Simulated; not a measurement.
## KSn₂P₃O₁₂ with one atom moved: ⁴¹K NMR of the central transition

Cell: a measured structure from the Crystallography Open Database (COD), relaxed with PBE at fixed cell and then changed (atom 33 (O) moved by 0.05 Å).

```
CELL_PARAMETERS angstrom
4.16905 2.40700 7.85027
-4.16905 2.40700 7.85027
0.00000 -4.81400 7.85027
ATOMIC_POSITIONS crystal
K 0.50000 0.50000 0.50000
K 0.00000 0.00000 0.00000
Sn 0.15422 0.15422 0.15422
Sn 0.84578 0.84578 0.84578
Sn 0.35291 0.35291 0.35291
Sn 0.64709 0.64709 0.64709
P 0.04208 0.45860 0.75083
P 0.75083 0.04208 0.45860
P 0.45860 0.75083 0.04208
P 0.95792 0.54140 0.24917
P 0.24917 0.95792 0.54140
P 0.54140 0.24917 0.95792
O 0.01360 0.32223 0.96495
O 0.96495 0.01360 0.32223
O 0.32223 0.96495 0.01360
O 0.98640 0.67777 0.03505
O 0.03505 0.98640 0.67777
O 0.67777 0.03505 0.98640
O 0.03157 0.65490 0.70531
O 0.70531 0.03157 0.65490
O 0.65490 0.70531 0.03157
O 0.96843 0.34510 0.29469
O 0.29469 0.96843 0.34510
O 0.34510 0.29469 0.96843
O 0.88847 0.47791 0.71287
O 0.71287 0.88847 0.47791
O 0.47791 0.71287 0.88847
O 0.11153 0.52209 0.28713
O 0.28713 0.11153 0.52209
O 0.52209 0.28713 0.11153
O 0.24499 0.36345 0.61830
O 0.61830 0.24499 0.36345
O 0.36502 0.62419 0.23968
O 0.75501 0.63655 0.38170
O 0.38170 0.75501 0.63655
O 0.63655 0.38170 0.75501
```

Sites (sets of like atoms) are named by element and the number of their first atom in this list.

The numbers come from a DFT calculation (PBE, plane waves and PAW, scalar-relativistic, 420 eV cutoff, Γ-centred 3×3×3 k-points, Fermi–Dirac smearing 0.02 eV).

⁴¹K has I = 3/2 and Q = 73.40 mb (Pyykkö 2018); at 14.1 T its Larmor frequency is ν₀ = 15.4 MHz. Only the quadrupole interaction is simulated: positions count from each site's isotropic chemical shift, and shift anisotropy, dipolar and J coupling are left out.

Question: Simulate the second-order pattern (static powder, Gaussian broadening 8 kHz) of site K2 (6 O at 2.86 Å).

Answer: The calculation gives C_Q = -4.15 MHz and η = 0.01, so ν_Q = 2.08 MHz and the centre of gravity lies at -1821 ppm (-28.0 kHz).

```
offset (kHz)  height
      -104.2       1
       -99.9      10
       -95.7      56
       -91.4     100
       -87.1      86
       -82.8      64
       -78.5      52
       -74.3      46
       -70.0      42
       -65.7      39
       -61.4      37
       -57.2      35
       -52.9      34
       -48.6      33
       -44.3      32
       -40.0      31
       -35.8      30
       -31.5      30
       -27.2      29
       -22.9      29
       -18.6      29
       -14.4      29
       -10.1      29
        -5.8      29
        -1.5      27
         2.7      24
         7.0      23
        11.3      24
        15.6      25
        19.9      26
        24.1      27
        28.4      29
        32.7      32
        37.0      36
        41.2      43
        45.5      58
        49.8      72
        54.1      46
        58.4      10
        62.6       1
```

With ν_Q/ν₀ up to 0.16, terms beyond second order are no longer negligible.

The atoms aren't relaxed after the move (largest force 2.5 eV/Å).

The run took 59 s of wall time (3.8 min of CPU time) and 2.2 GiB at its peak, on 4 threads of Arm Neoverse V2 (aarch64; 8 cores open to the job, memory cap 8.0 GiB, no GPU), a shared host with a load of 0.5 a core.
